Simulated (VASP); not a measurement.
# AlGa3As4 (Amm2) in VASP: settings compared, part 2 of 2

VASP 6.6.1. Earlier steps stand in the parts before.

**3. Band structure, PBEsol, spin-orbit coupling, no magnetisation**

File INCAR:

```
PREC     = Accurate       # precision mode
ENCUT    = 520            # plane-wave cutoff, eV
EDIFF    = 1E-7           # SCF threshold, eV
ISMEAR   = 0              # smearing method
SIGMA    = 0.03           # smearing width, eV
LREAL    = False          # projectors in reciprocal space
LASPH    = True           # aspherical terms in the spheres
NELM     = 80             # most SCF steps
ALGO     = Normal         # electronic algorithm
ISIF     = 2              # what is computed and relaxed
LWAVE    = False          # write WAVECAR
LCHARG   = False          # write CHGCAR
MAGMOM   = 0 0 0 0 0 0 0 0 0 0 0 0 0 0 0 0 0 0 0 0 0 0 0 0 0 0 0 0 0 0 0 0 0 0 0 0 0 0 0 0 0 0 0 0 0 0 0 0 # initial moments
LORBIT   = 11             # projections on sites
LSORBIT  = True           # spin-orbit coupling
GGA_COMPAT= False        
GGA      = PS             # functional
NBANDS   = 152            # bands
KPAR     = 4
```

File KPOINTS:

```
regular mesh
0
Gamma
  4 4 4
```

File POSCAR:

```
AlGa3As4                                
1.0
   -5.6685454392      5.6685454392      0.0000000000
   -5.6685671396     -0.0000217005      5.6678114552
    0.0000217005      5.6685671396      5.6678114552
  Al              Ga              As            
     2     6     8
Direct
     0.0002247072836741    0.9997752927163258    0.9997752927163258
     0.5002247072836742    0.9997752927163258    0.9997752927163258
     0.0000010609717054    0.5002642153653285    0.9997336626912678
     0.0000010609717054    0.9997336626912678    0.5002642153653285
     0.5000010609717054    0.5002642153653285    0.9997336626912678
     0.5000010609717054    0.9997336626912678    0.5002642153653285
     0.9998517478162511    0.5001482521837489    0.5001482521837489
     0.4998517478162511    0.5001482521837489    0.5001482521837489
     0.8749727129651700    0.8749767146731949    0.3750778593964652
     0.3749727129651700    0.8749767146731949    0.3750778593964652
     0.8749902470628604    0.3750097529371396    0.3750097529371396
     0.8749857499634708    0.8750142500365292    0.8750142500365292
     0.3749902470628604    0.3750097529371396    0.3750097529371396
     0.3749857499634708    0.8750142500365292    0.8750142500365292
     0.8749727129651700    0.3750778593964652    0.8749767146731949
     0.3749727129651700    0.3750778593964652    0.8749767146731949
```

File KPOINTS_OPT:

```
explicit points
6
Reciprocal
 0.0000000000  0.0000000000  0.0000000000 1
 0.3750000000  0.3750000000  0.7500000000 1
 0.5000000000  0.5000000000  0.5000000000 1
 0.6250000000  0.2500000000  0.6250000000 1
 0.5000000000  0.2500000000  0.7500000000 1
 0.5000000000  0.0000000000  0.5000000000 1
```

Potentials or basis: VASP PAW PBE potentials, release 64 (Al, Ga_d, As).

On the command line:

```bash
$ cat potpaw_PBE.64/Al/POTCAR potpaw_PBE.64/Ga_d/POTCAR potpaw_PBE.64/As/POTCAR > POTCAR
$ mpirun -np 4 vasp_ncl > vasp.out
```

OUTCAR:

```text
PREC = Accurate
   ENCUT = 520
   EDIFF = 1E-7
   ISMEAR = 0
   LREAL = False
   LASPH = True
   NELM = 80
   ISIF = 2
   LORBIT = 11
   LSORBIT = True
   GGA = PS

 ion  position               nearest neighbor table
   1  0.000  1.000  1.000-  12 2.45  14 2.45   9 2.46  15 2.46
   2  0.500  1.000  1.000-  14 2.45  12 2.45  10 2.46  16 2.46
   3  0.000  0.500  1.000-  12 2.45  15 2.45  16 2.45  11 2.46
   4  0.000  1.000  0.500-  12 2.45   9 2.45  10 2.45  11 2.46
   5  0.500  0.500  1.000-  14 2.45  16 2.45  15 2.45  13 2.46
   6  0.500  1.000  0.500-  14 2.45  10 2.45   9 2.45  13 2.46
[... 8 lines left out ...]
  15  0.875  0.375  0.875-   7 2.45   3 2.45   5 2.45   1 2.46
  16  0.375  0.375  0.875-   8 2.45   5 2.45   3 2.45   2 2.46

  LATTYP: Found a body centered tetragonal cell.
 ALAT       =     8.0165952172
 C/A-ratio  =     1.4140196185

  Lattice vectors:

 A1 = (   5.6685671396,   0.0000217005,  -5.6678114552)
 A2 = (  -5.6685671397,  -0.0000217004,  -5.6678114552)
 A3 = (   0.0000217005,   5.6685671396,   5.6678114552)

Analysis of symmetry for initial positions (statically):
=====================================================================
 Subroutine PRICEL returns following result:

  LATTYP: Found a base centered orthorhombic cell.
 ALAT       =     8.0165952172
 B/A-ratio  =     1.4140196185
[... 3944 lines left out ...]
     0.0000000     0.0000000     0.0000000     0.0000000     0.0000000     0.0000000     0.0000000
     0.0000000     0.0000000     0.0000000     0.0000000     0.0000000     0.0000000     0.0000000
     0.0000000     0.0000000     0.0000000     0.0000000     0.0000000     0.0000000     0.0000000
     0.0000000     0.0000000     0.0000000     0.0000000     0.0000000     0.0000000     0.0000000
     0.0000000     0.0000000     0.0000000     0.0000000     0.0000000     0.0000000     0.0000000

 total charge

# of ion       s       p       d       tot
------------------------------------------
    1        0.406   0.370   0.000   0.776
    2        0.406   0.370   0.000   0.776
    3        0.881   0.792   9.993  11.667
    4        0.881   0.792   9.993  11.667
    5        0.881   0.792   9.993  11.667
    6        0.881   0.792   9.993  11.667
[... 8 lines left out ...]
   15        1.208   1.609   0.029   2.847
   16        1.208   1.609   0.029   2.847
--------------------------------------------------
tot         15.763  18.373  60.194  94.330

 magnetization (x)

# of ion       s       p       d       tot
------------------------------------------
    1        0.000  -0.000   0.000  -0.000
    2        0.000  -0.000   0.000  -0.000
    3        0.000  -0.000  -0.000  -0.000
    4       -0.000   0.000   0.000   0.000
    5        0.000  -0.000  -0.000  -0.000
    6       -0.000   0.000   0.000   0.000
[... 8 lines left out ...]
   15       -0.000   0.000   0.000  -0.000
   16       -0.000   0.000   0.000  -0.000
--------------------------------------------------
tot          0.000  -0.000  -0.000   0.000

 magnetization (y)

# of ion       s       p       d       tot
------------------------------------------
    1        0.000   0.000   0.000   0.000
    2        0.000   0.000   0.000   0.000
    3       -0.000   0.000   0.000   0.000
    4        0.000  -0.000  -0.000  -0.000
    5       -0.000   0.000   0.000   0.000
    6        0.000  -0.000  -0.000  -0.000
[... 8 lines left out ...]
   15        0.000  -0.000  -0.000   0.000
   16        0.000  -0.000  -0.000   0.000
--------------------------------------------------
tot          0.000   0.000   0.000   0.000

 magnetization (z)

# of ion       s       p       d       tot
------------------------------------------
    1        0.000  -0.000   0.000  -0.000
    2        0.000  -0.000   0.000  -0.000
    3        0.000   0.000  -0.000   0.000
    4        0.000  -0.000   0.000   0.000
    5        0.000   0.000  -0.000   0.000
    6        0.000  -0.000   0.000   0.000
[... 8 lines left out ...]
   15        0.000   0.000  -0.000   0.000
   16        0.000   0.000  -0.000   0.000
--------------------------------------------------
tot         -0.000  -0.000  -0.000  -0.000
```

OSZICAR:

```text
N       E                     dE             d eps       ncg     rms          rms(c)
DAV:   1     0.136234296325E+04    0.13623E+04   -0.48785E+04  8200   0.209E+03
DAV:   2     0.254626928193E+03   -0.11077E+04   -0.10659E+04  8128   0.611E+02
[... 16 lines left out ...]
DAV:   1     0.740945206421E+04   -0.65308E+04     1920
DAV:   2     0.712282476899E+03   -0.66972E+04     1872
DAV:   3    -0.106190918333E+04   -0.17742E+04     2296
DAV:   4    -0.124058044779E+04   -0.17867E+03     2112
DAV:   5    -0.125572998594E+04   -0.15150E+02     2616
DAV:   6    -0.125603791403E+04   -0.30793E+00     2592
DAV:   7    -0.125604873783E+04   -0.10824E-01     2864
DAV:   8    -0.125604895627E+04   -0.21844E-03     2632
DAV:   9    -0.125604896280E+04   -0.65283E-05     2944
DAV:  10    -0.125604896298E+04   -0.17747E-06     2048
DAV:  11    -0.125604896298E+04   -0.89271E-08     1400
```

Wall time 21 min (4 MPI ranks of AMD EPYC 9R45 (Zen 5), shared host); peak memory 3.3 GiB.

What came out:

| Item | Value |
| --- | --- |
| Free energy | -74.7409 eV |
| Pressure | 0.0 GPa |
| Largest force | 0.004 eV/Å |
| Valence electrons inside the program's atomic spheres | Al 0.78; Ga 11.67; As 2.85, 2.83, 2.87 |

Forces on the atoms (eV/Å):
```
Al   0.000  0.000 -0.004
Al   0.000  0.000 -0.004
Ga  -0.003 -0.003  0.000
Ga   0.003  0.003  0.000
Ga  -0.003 -0.003  0.000
Ga   0.003  0.003  0.000
Ga   0.000  0.000  0.004
Ga   0.000  0.000  0.004
As  -0.002 -0.002 -0.001
As  -0.002 -0.002 -0.001
As   0.000  0.000  0.000
As   0.000  0.000  0.002
As   0.000  0.000  0.000
As   0.000  0.000  0.002
As   0.002  0.002 -0.001
As   0.002  0.002 -0.001
```

Caveat: the PAW data sets were made with another functional, which shifts forces and pressure a little.

**4. Band structure, TB-mBJ**

POSCAR is that of step 3.

File INCAR.step1:

```
PREC     = Accurate       # precision mode
ENCUT    = 520            # plane-wave cutoff, eV
EDIFF    = 1E-5           # SCF threshold, eV
ISMEAR   = 0              # smearing method
SIGMA    = 0.03           # smearing width, eV
LREAL    = False          # projectors in reciprocal space
LASPH    = True           # aspherical terms in the spheres
NELM     = 80             # most SCF steps
ALGO     = Normal         # electronic algorithm
ISIF     = 2              # what is computed and relaxed
LWAVE    = True           # write WAVECAR
LCHARG   = False          # write CHGCAR
NBANDS   = 76             # bands
KPAR     = 4            
GGA      = PE             # functional
```

File INCAR.step2:

```
PREC     = Accurate       # precision mode
ENCUT    = 520            # plane-wave cutoff, eV
EDIFF    = 1E-7           # SCF threshold, eV
ISMEAR   = 0              # smearing method
SIGMA    = 0.03           # smearing width, eV
LREAL    = False          # projectors in reciprocal space
LASPH    = True           # aspherical terms in the spheres
NELM     = 80             # most SCF steps
ALGO     = Normal         # electronic algorithm
ISIF     = 2              # what is computed and relaxed
LWAVE    = False          # write WAVECAR
LCHARG   = False          # write CHGCAR
METAGGA  = MBJ            # meta-GGA
NBANDS   = 76             # bands
KPAR     = 4            
ISTART   = 1
```

File KPOINTS:

```
regular mesh
0
Gamma
  6 6 6
```

KPOINTS_OPT is that of step 3.

On the command line:

```bash
$ cat potpaw_PBE.64/Al/POTCAR potpaw_PBE.64/Ga_d/POTCAR potpaw_PBE.64/As/POTCAR > POTCAR
$ cp INCAR.step1 INCAR
$ mpirun -np 4 vasp_std > vasp.out
$ cp INCAR.step2 INCAR
$ mpirun -np 4 vasp_std > vasp.out
```

Wall time 27 min (4 MPI ranks of AMD EPYC 9R45 (Zen 5), shared host); peak memory 1.6 GiB.

Results (log left out):

```
Band gap on the k mesh  : 1.67 eV
Band gap along the path : 1.67 eV
```

Levels at points of the mesh, in eV from the valence-band top:
```
           k point  band 59  band 60  band 61  band 62  band 63  band 64  band 65  band 66
(0.00, 0.00, 0.00)    -0.96    -0.01    -0.01     0.00     1.67     1.80     1.81     2.04
(0.50, 0.00, 0.00)    -0.59    -0.59    -0.59    -0.59     2.41     2.41     2.79     2.79
(0.00, 0.50, 0.00)    -0.68    -0.67    -0.50    -0.50     2.29     2.51     2.69     2.89
(0.50, 0.50, 0.00)    -1.08    -1.08    -1.05    -1.05     2.70     2.70     3.40     3.40
(0.00, 0.50, 0.50)    -1.11    -1.09    -1.03    -1.03     2.63     2.76     3.44     3.44
```

Caveat: the PAW data sets were made with another functional, which shifts forces and pressure a little.

**5. Band structure, TB-mBJ, spin-orbit coupling, no magnetisation**

POSCAR is that of step 4.

Changes to INCAR.step1 since step 4:

```diff
@@ -12,3 +12,8 @@
 LCHARG   = False          # write CHGCAR
-NBANDS   = 76             # bands
+LNONCOLLINEAR= True           # non-collinear magnetism
+MAGMOM   = 0 0 0 0 0 0 0 0 0 0 0 0 0 0 0 0 0 0 0 0 0 0 0 0 0 0 0 0 0 0 0 0 0 0 0 0 0 0 0 0 0 0 0 0 0 0 0 0 # initial moments
+LORBIT   = 11             # projections on sites
+LSORBIT  = True           # spin-orbit coupling
+GGA_COMPAT= False        
+NBANDS   = 152            # bands
 KPAR     = 4
```

Changes to INCAR.step2 since step 4:

```diff
@@ -12,4 +12,9 @@
 LCHARG   = False          # write CHGCAR
+LNONCOLLINEAR= True           # non-collinear magnetism
+MAGMOM   = 0 0 0 0 0 0 0 0 0 0 0 0 0 0 0 0 0 0 0 0 0 0 0 0 0 0 0 0 0 0 0 0 0 0 0 0 0 0 0 0 0 0 0 0 0 0 0 0 # initial moments
+LORBIT   = 11             # projections on sites
+LSORBIT  = True           # spin-orbit coupling
+GGA_COMPAT= False        
 METAGGA  = MBJ            # meta-GGA
-NBANDS   = 76             # bands
+NBANDS   = 152            # bands
 KPAR     = 4
```

File KPOINTS:

```
regular mesh
0
Gamma
  4 4 4
```

KPOINTS_OPT is that of step 4.

Potentials or basis: VASP PAW PBE potentials, release 64 (Al, Ga_d, As).

On the command line:

```bash
$ cat potpaw_PBE.64/Al/POTCAR potpaw_PBE.64/Ga_d/POTCAR potpaw_PBE.64/As/POTCAR > POTCAR
$ cp INCAR.step1 INCAR
$ mpirun -np 4 vasp_ncl > vasp.out
$ cp INCAR.step2 INCAR
$ mpirun -np 4 vasp_ncl > vasp.out
```

OUTCAR:

```text
PREC = Accurate
   ENCUT = 520
   EDIFF = 1E-7
   ISMEAR = 0
   LREAL = False
   LASPH = True
   NELM = 80
   ISIF = 2
   LNONCOLLINEAR = True
   LORBIT = 11
   LSORBIT = True
   METAGGA = MBJ
   ISTART = 1

 ion  position               nearest neighbor table
   1  0.000  1.000  1.000-  12 2.45  14 2.45   9 2.46  15 2.46
   2  0.500  1.000  1.000-  14 2.45  12 2.45  10 2.46  16 2.46
   3  0.000  0.500  1.000-  12 2.45  15 2.45  16 2.45  11 2.46
   4  0.000  1.000  0.500-  12 2.45   9 2.45  10 2.45  11 2.46
   5  0.500  0.500  1.000-  14 2.45  16 2.45  15 2.45  13 2.46
   6  0.500  1.000  0.500-  14 2.45  10 2.45   9 2.45  13 2.46
[... 8 lines left out ...]
  15  0.875  0.375  0.875-   7 2.45   3 2.45   5 2.45   1 2.46
  16  0.375  0.375  0.875-   8 2.45   5 2.45   3 2.45   2 2.46

  LATTYP: Found a body centered tetragonal cell.
 ALAT       =     8.0165952172
 C/A-ratio  =     1.4140196185

  Lattice vectors:

 A1 = (   5.6685671396,   0.0000217005,  -5.6678114552)
 A2 = (  -5.6685671397,  -0.0000217004,  -5.6678114552)
 A3 = (   0.0000217005,   5.6685671396,   5.6678114552)

Analysis of symmetry for initial positions (statically):
=====================================================================
[... 3946 lines left out ...]
 l=   3
     0.0000000     0.0000000     0.0000000     0.0000000     0.0000000     0.0000000     0.0000000
     0.0000000     0.0000000     0.0000000     0.0000000     0.0000000     0.0000000     0.0000000
     0.0000000     0.0000000     0.0000000     0.0000000     0.0000000     0.0000000     0.0000000
     0.0000000     0.0000000     0.0000000     0.0000000     0.0000000     0.0000000     0.0000000
     0.0000000     0.0000000     0.0000000     0.0000000     0.0000000     0.0000000     0.0000000
     0.0000000     0.0000000     0.0000000     0.0000000     0.0000000     0.0000000     0.0000000
     0.0000000     0.0000000     0.0000000     0.0000000     0.0000000     0.0000000     0.0000000

 total charge

# of ion       s       p       d       tot
------------------------------------------
    1        0.305   0.339   0.000   0.644
    2        0.305   0.339   0.000   0.644
    3        0.761   0.664  10.000  11.424
    4        0.761   0.664  10.000  11.424
    5        0.761   0.664  10.000  11.424
    6        0.761   0.664  10.000  11.424
[... 8 lines left out ...]
   15        1.225   1.703   0.033   2.961
   16        1.225   1.703   0.033   2.961
--------------------------------------------------
tot         14.982  18.286  60.262  93.530

 magnetization (x)

# of ion       s       p       d       tot
------------------------------------------
    1        0.000  -0.000   0.000  -0.000
    2        0.000  -0.000   0.000  -0.000
    3        0.000   0.000  -0.000   0.000
    4       -0.000  -0.000   0.000  -0.000
    5        0.000   0.000  -0.000   0.000
    6       -0.000  -0.000   0.000  -0.000
[... 8 lines left out ...]
   15       -0.000  -0.000   0.000  -0.000
   16       -0.000  -0.000   0.000  -0.000
--------------------------------------------------
tot         -0.000  -0.000  -0.000  -0.000

 magnetization (y)

# of ion       s       p       d       tot
------------------------------------------
    1        0.000   0.000   0.000   0.000
    2        0.000   0.000   0.000   0.000
    3       -0.000  -0.000   0.000  -0.000
    4        0.000   0.000  -0.000   0.000
    5       -0.000  -0.000   0.000  -0.000
    6        0.000   0.000  -0.000   0.000
[... 8 lines left out ...]
   15        0.000   0.000  -0.000   0.000
   16        0.000   0.000  -0.000   0.000
--------------------------------------------------
tot         -0.000  -0.000   0.000  -0.000

 magnetization (z)

# of ion       s       p       d       tot
------------------------------------------
    1        0.000  -0.000   0.000   0.000
    2        0.000  -0.000   0.000   0.000
    3        0.000  -0.000   0.000  -0.000
    4        0.000   0.000   0.000   0.000
    5        0.000  -0.000   0.000  -0.000
    6        0.000  -0.000   0.000   0.000
[... 8 lines left out ...]
   15       -0.000  -0.000  -0.000  -0.000
   16       -0.000  -0.000  -0.000  -0.000
--------------------------------------------------
tot          0.000  -0.000   0.000  -0.000
```

OSZICAR.step1:

```text
N       E                     dE             d eps       ncg     rms          rms(c)
DAV:   1     0.137330944916E+04    0.13733E+04   -0.48840E+04  8200   0.210E+03
DAV:   2     0.258082966194E+03   -0.11152E+04   -0.10733E+04  8168   0.613E+02
DAV:   3    -0.364822898875E+02   -0.29457E+03   -0.27505E+03  9888   0.212E+02
DAV:   4    -0.671099068659E+02   -0.30628E+02   -0.29823E+02  9336   0.654E+01
DAV:   5    -0.697436289894E+02   -0.26337E+01   -0.26185E+01 11456   0.200E+01    0.871E+00
DAV:   6    -0.685157884059E+02    0.12278E+01   -0.25728E+00 10992   0.123E+01    0.485E+00
DAV:   7    -0.683525991551E+02    0.16319E+00   -0.14573E+00  9392   0.429E+00    0.149E+00
DAV:   8    -0.683615546790E+02   -0.89555E-02   -0.23045E-01  9104   0.513E+00    0.397E-01
DAV:   9    -0.683656681218E+02   -0.41134E-02   -0.41308E-02  9488   0.227E+00    0.190E-01
DAV:  10    -0.683668183237E+02   -0.11502E-02   -0.11530E-02 10512   0.852E-01    0.110E-01
DAV:  11    -0.683675665221E+02   -0.74820E-03   -0.33458E-03  9488   0.291E-01    0.509E-02
DAV:  12    -0.683677456628E+02   -0.17914E-03   -0.31005E-04  9104   0.435E-01    0.149E-02
DAV:  13    -0.683677819305E+02   -0.36268E-04   -0.21618E-04 10456   0.761E-02    0.872E-03
DAV:  14    -0.683677847175E+02   -0.27870E-05   -0.28916E-05  7664   0.115E-01
   1 F= -.68367785E+02 E0= -.68367785E+02  d E =-.671008E-14  mag=     0.0000     0.0000     0.0000
```

Run time: 1.9 h. Hardware: 4 MPI ranks of AMD EPYC 9R45 (Zen 5), shared host; peak memory 3.8 GiB.

Results:

```yaml
Valence_electrons_inside_the_program's_atomic_spheres: Al 0.64; Ga 11.42, 11.43; As 2.96, 2.94, 2.98
```

Caveat: the PAW data sets were made with another functional, which shifts forces and pressure a little.

**6. Summary**

```tsv
level	spin	k mesh	gap on the mesh (eV)	pressure (GPa)
PBEsol	off	6 × 6 × 6	0.64	0.0
PBEsol	SOC, no magnetisation	4 × 4 × 4	-	0.0
TB-mBJ	off	6 × 6 × 6	1.67	-
TB-mBJ	SOC, no magnetisation	4 × 4 × 4	-	-
```

Alike in all rows: task band structure; potentials or basis VASP PAW PBE potentials, release 64 (Al, Ga_d, As); cell as given; cutoff (eV) 520; smearing gaussian 0.03 eV.

Caveats: the PAW data sets were made with another functional, which shifts forces and pressure a little.

Total energies depend on the potentials used, so only differences within one code and one set of settings carry meaning.
